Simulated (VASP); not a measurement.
# Se: forms and solvers of the BSE on one G0W0 step

Se, P3_121 (no. 152), 3 atoms in the cell. PBE, G0W0 and BSE; PAW potentials Se_GW (PBE set).

GW step before the BSE: G0W0.

## Input

INCAR.step1:
```
SYSTEM = Se
PREC = Accurate
ENCUT = 210
ISMEAR = 0
SIGMA = 0.02
EDIFF = 1E-8
LASPH = .True.
KPAR = 4
LWAVE = .True.
LCHARG = .False.
```

INCAR.step2, as INCAR.step1 but for:
```
- EDIFF = 1E-8
+ EDIFF = 1E-7
+ ALGO = Exact
+ NELM = 1
+ LOPTICS = .True.
+ ISTART = 1
+ NBANDS = 99
+ NEDOS = 2000
```

INCAR.step3:
```
SYSTEM = Se
PREC = Accurate
ENCUT = 210
ISMEAR = 0
SIGMA = 0.02
LASPH = .True.
KPAR = 4
LWAVE = .True.
LCHARG = .False.
ALGO = EVGW0
NELMGW = 1
ISTART = 1
NBANDS = 99
ENCUTGW = 120
NOMEGA = 96
OMEGAMAX = 30
NBANDSGW = 29
PRECFOCK = Fast
```

INCAR.step4:
```
SYSTEM = Se
PREC = Accurate
ENCUT = 210
ISMEAR = 0
SIGMA = 0.02
LASPH = .True.
KPAR = 4
LWAVE = .False.
LCHARG = .False.
ALGO = BSE
NBANDS = 99
NBANDSO = 4
NBANDSV = 4
IBSE = 2
NBSEEIG = 4
ENCUTGW = 120
PRECFOCK = Fast
ANTIRES = 0
OMEGAMAX = 25
CSHIFT = 0.15
NOMEGA = 1000
ISTART = 1
```

INCAR.step5, as INCAR.step4 but for:
```
- ANTIRES = 0
+ ANTIRES = 1
```

INCAR.step6 changes the same tag again: ANTIRES = 2.

INCAR.step7, as INCAR.step6 but for:
```
- ANTIRES = 2
+ ANTIRES = 0
+ LHARTREE = .False.
+ LADDER = .False.
```

INCAR.step8, as INCAR.step7 but for:
```
- ANTIRES = 0
- LHARTREE = .False.
+ ANTIRES = 2
```

INCAR.step9, as INCAR.step8 but for:
```
- ANTIRES = 2
- LADDER = .False.
+ ANTIRES = 0
+ LTRIPLET = .True.
```

INCAR.step10, as INCAR.step9 but for:
```
- IBSE = 2
- LTRIPLET = .True.
+ IBSE = 3
+ BSEPREC = High
```

INCAR.step11, as INCAR.step10 but for:
```
- IBSE = 3
- BSEPREC = High
+ IBSE = 1
```

INCAR.step12, as INCAR.step11 but for:
```
- IBSE = 1
+ IBSE = 2
+ SCISSOR = 0.3
```

INCAR.step13, as INCAR.step12 but for:
```
- NBANDSO = 4
- NBANDSV = 4
- SCISSOR = 0.3
+ NBANDSO = 1
+ NBANDSV = 1
```

INCAR.step14, as INCAR.step13 but for:
```
- NBANDSO = 1
- NBANDSV = 1
+ NBANDSO = 4
+ NBANDSV = 4
+ NBSEBLOCKO = 2
+ NBSEBLOCKV = 2
```

INCAR.step15, as INCAR.step14 but for:
```
- KPAR = 4
- IBSE = 2
- NBSEEIG = 4
- NBSEBLOCKO = 2
- NBSEBLOCKV = 2
+ IBSE = 0
+ NBSEEIG = 3
+ BSEHOLE = 0.815 0.805 0.02
```

INCAR.step16, as INCAR.step15 but for:
```
- BSEHOLE = 0.815 0.805 0.02
+ BSEELECTRON = 0.815 0.805 0.02
```

KPOINTS:
```
k-points
0
Gamma
  4 4 4
```

POSCAR:
```
Se
1.0
    4.3662000000      0.0000000000      0.0000000000
   -2.1831000000      3.7812401180      0.0000000000
    0.0000000000      0.0000000000      4.9536000000
Se
3
Direct
    0.7746000000      0.7746000000      0.0000000000
    0.0000000000      0.2254000000      0.6666666667
    0.2254000000      0.0000000000      0.3333333333
```

Commands (each step's output is kept before the next begins):
```
cat potpaw_PBE.64/Se_GW/POTCAR > POTCAR
cp INCAR.step1 INCAR
mpirun -np 4 vasp_std > vasp.out
cp INCAR.step2 INCAR
mpirun -np 4 vasp_std > vasp.out
cp INCAR.step3 INCAR
mpirun -np 4 vasp_std > vasp.out
cp INCAR.step4 INCAR
mpirun -np 4 vasp_std > vasp.out
cp INCAR.step5 INCAR
mpirun -np 4 vasp_std > vasp.out
cp INCAR.step6 INCAR
mpirun -np 4 vasp_std > vasp.out
cp INCAR.step7 INCAR
mpirun -np 4 vasp_std > vasp.out
cp INCAR.step8 INCAR
mpirun -np 4 vasp_std > vasp.out
cp INCAR.step9 INCAR
mpirun -np 4 vasp_std > vasp.out
cp INCAR.step10 INCAR
mpirun -np 4 vasp_std > vasp.out
cp INCAR.step11 INCAR
mpirun -np 4 vasp_std > vasp.out
cp INCAR.step12 INCAR
mpirun -np 4 vasp_std > vasp.out
cp INCAR.step13 INCAR
mpirun -np 4 vasp_std > vasp.out
cp INCAR.step14 INCAR
mpirun -np 4 vasp_std > vasp.out
cp INCAR.step15 INCAR
mpirun -np 1 vasp_std > vasp.out
cp INCAR.step16 INCAR
mpirun -np 1 vasp_std > vasp.out
rm WFULL*.tmp
cp INCAR.step4 INCAR
mpirun -np 4 vasp_std > vasp.out
```

## Result

- Direct quasiparticle gap on the mesh (eV): 2.32
- Direct Kohn-Sham gap on the mesh (eV): 1.63

One ground state, settings moved in the last step alone:

| Settings | ε at zero frequency | First excitation (eV) | First bright (eV) | Time (s) |
|---|---|---|---|---|
| BSE, Tamm-Dancoff | 9.12 | 2.086 | 2.086 | 4 |
| BSE, ANTIRES 1 | 8.80 | 2.091 | 2.091 | 6 |
| BSE, ANTIRES 2 | 8.80 | 2.084 | 2.084 | 7 |
| independent quasiparticles | 8.41 | 2.324 | 2.324 | 2 |
| RPA on quasiparticles, ANTIRES 2 | 7.65 | 2.327 | 2.327 | 4 |
| triplet | – | 2.045 | – | 3 |
| Lanczos (IBSE 3) | 9.12 | – | – | 3 |
| time evolution (IBSE 1) | 9.11 | – | – | 7 |
| scissor of 0.3 eV on top | 8.44 | 2.386 | 2.386 | 4 |
| one valence and one conduction band | 3.35 | 2.089 | 2.089 | 2 |
| matrix set up in blocks of bands | 9.12 | 2.086 | 2.086 | 14 |
| old driver (IBSE 0) with the exciton's density, on one core | 9.12 | 2.086 | 2.086 | 8 |
| electron held instead of the hole, on one core | 9.12 | 2.086 | 2.086 | 9 |
| diagonal screening alone | 9.19 | 2.084 | 2.084 | 4 |

Make-up of the lowest excitation in the first BSE or Casida row on this mesh, one of several of nearly equal energy, so its shares depend on the choice among them:

| k point | From band | To band | Share |
|---|---|---|---|
| 0.000 0.500 -0.500 | 9 | 10 | 0.50 |
| 0.500 0.000 0.500 | 9 | 10 | 0.49 |
| 0.250 0.250 0.500 | 9 | 10 | 0.00 |
| -0.250 -0.250 -0.500 | 9 | 10 | 0.00 |
| -0.250 0.500 -0.500 | 9 | 10 | 0.00 |
| 0.250 -0.500 0.500 | 9 | 10 | 0.00 |

Limits: The 4×4×4 mesh is coarse for a spectrum: peaks stand apart that a denser mesh merges, and ε at zero frequency comes out too high; bands, mesh and cutoff of the G0W0 step are small, so absolute energies aren't converged; the pairs hold 4 valence and 4 conduction bands, and what lies beyond is missing from ε; ε and the spectrum are means over the tensor's diagonal, which can differ by direction here; on so coarse a mesh the pull between electron and hole comes out too strong, so excitations lie too far below the gap.

VASP 6.6.1 took 161 s on 4 cores (Intel Xeon Platinum 8488C (Sapphire Rapids)), a shared host.
